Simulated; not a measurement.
MgBr2 built on the CdI2 prototype, relaxed with r2SCAN+rVV10: 6 runs, each a construction of maximally localised Wannier functions. It is trigonal, P-3m1 (No. 164); conventional cell a = 3.827 Å, c = 6.269 Å, 26.51 Å³ an atom. Around Mg lie 6 Br at 2.67 Å; around Br lie 3 Mg at 2.67 Å. Calculated for a static, non-magnetic cell.

```
Mg Br
1.0
     3.82742    0.00000    0.00000
    -1.91371    3.31464    0.00000
     0.00000    0.00000    6.26934
Mg Br
1 2
Direct
  0.00000 0.00000 0.00000
  0.33333 0.66667 0.23923
  0.66667 0.33333 0.76077
```

Windows count from the top of the filled bands; a dash means that no such window was set (without an outer window there is no disentanglement).

```csv
functional,SCF mesh,trial orbitals,functions,mesh,window (eV),frozen (eV),Ω total (Å²),Ω invariant (Å²),largest spread (Å²),least projectability
PBE,6×6×4,"Br s, Br p",8,6×6×2,–,–,9.71,8.13,1.22,0.94
PBE,6×6×4,"Br s, Br p",8,12×12×4,–,–,10.12,8.56,1.27,0.94
r2SCAN,6×6×4,"Br s, Br p",8,6×6×4,–,–,9.68,8.09,1.21,0.95
HSE06,6×6×4,"Br s, Br p",8,6×6×4,–,–,9.70,8.11,1.22,0.95
```

**Question.** Estimate from these rows what the further settings give.
```
functional  SCF mesh  trial orbitals  functions   mesh  window (eV)  frozen (eV)
       PBE     6×6×4            Br p          6  6×6×4            –            –
       PBE     6×6×4      Br s, Br p          8  6×6×4            –            –
```

**Answer.**

| functional | SCF mesh | trial orbitals | functions | mesh | window (eV) | frozen (eV) | Ω total (Å²) | Ω invariant (Å²) | largest spread (Å²) | least projectability |
| --- | --- | --- | --- | --- | --- | --- | --- | --- | --- | --- |
| PBE | 6×6×4 | Br p | 6 | 6×6×4 | – | – | 10.22 | 10.14 | 1.71 | 0.88 |
| PBE | 6×6×4 | Br s, Br p | 8 | 6×6×4 | – | – | 9.92 | 8.35 | 1.25 | 0.94 |

For Br s, Br p with PBE the spread goes 9.71 Å² (6×6×2), 9.92 Å² (6×6×4), 10.12 Å² (12×12×4): finite differences on a coarse mesh understate it.

The runs are scalar-relativistic, without spin-orbit coupling.

Run times: 6 timed runs behind this (inputs of 3 atoms) took 1.1 to 65 s of wall time each (median 1.9 s), on 4 threads of Intel Xeon 6975P-C (Granite Rapids). Launch command: `dft run input.yaml --threads 4 --pin off --max-ram 3686MiB --backend cpu --events-out ev --progress --plain --runs-dir out`. The hosts were shared, so the times are rough. The program was a development build.
